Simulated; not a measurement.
Input and command of a plane-wave DFT calculation:

```yaml
crystal:
  lattice:
    - [6.954471, -0.10049, 0.089332]
    - [-0.10049, 6.45383, -0.036055]
    - [0.089332, -0.036055, 6.291406]
  atoms:
    - { symbol: Ba, position: [0.1204346717, 0.5796615298, 0.5149736929] }
    - { symbol: Ba, position: [0.6802919197, 0.0326709975, 0.5168740891] }
    - { symbol: Ba, position: [0.8729668727, 0.3463508027, 0.0239419068] }
    - { symbol: Ga, position: [0.2869053454, 0.7184037755, 0.9956897756] }
    - { symbol: Ga, position: [0.2408253473, 0.0516542304, 0.1739147672] }
    - { symbol: Ga, position: [0.3433671183, 0.2545951859, 0.8376212429] }
    - { symbol: Si, position: [0.628695646, 0.8684856706, 0.0271571807] }
    - { symbol: Si, position: [0.5467393554, 0.5962571298, 0.741061177] }
    - { symbol: Si, position: [0.1560362038, 0.0816834826, 0.5855004686] }
  symmetry: { detect: false }
basis:
  ecutwfc: 420
kpoints:
  mp_grid: { grid: [2, 2, 2], shift: [0.5, 0.5, 0.5] }
hamiltonian:
  xc: pbe
scf:
  occupations: { method: gaussian, width: 0.1 }
  lower_state_search: "off"
output:
  forces: true
  stress: true
  eigenvalues: true
relax:
  adjacent_minimum: "off"
  f_tol: 0.04
  max_steps: 70
  cell: { stress_tol: 0.3 }
```

```bash
dft run input.yaml --threads 2 --pin off --max-ram 4096MiB --backend cpu --events-out ev --progress --plain --runs-dir out
```

Processor: Intel(R) Xeon(R) 6975P-C (Granite Rapids), 2 threads, on a host shared with other jobs.

**Question.** How long does it run, and how much memory does it take?

**Answer.** About 35 s on 2 threads of Intel(R) Xeon(R) 6975P-C (Granite Rapids) (shared host), peak memory 0.57 GiB. It solves 50 bands at 4 k points (the mesh reduced by the symmetry that the task leaves, which can be less than the crystal's) with about 4893 plane waves (on the last cell), in 109 SCF iterations over 14 ionic steps.
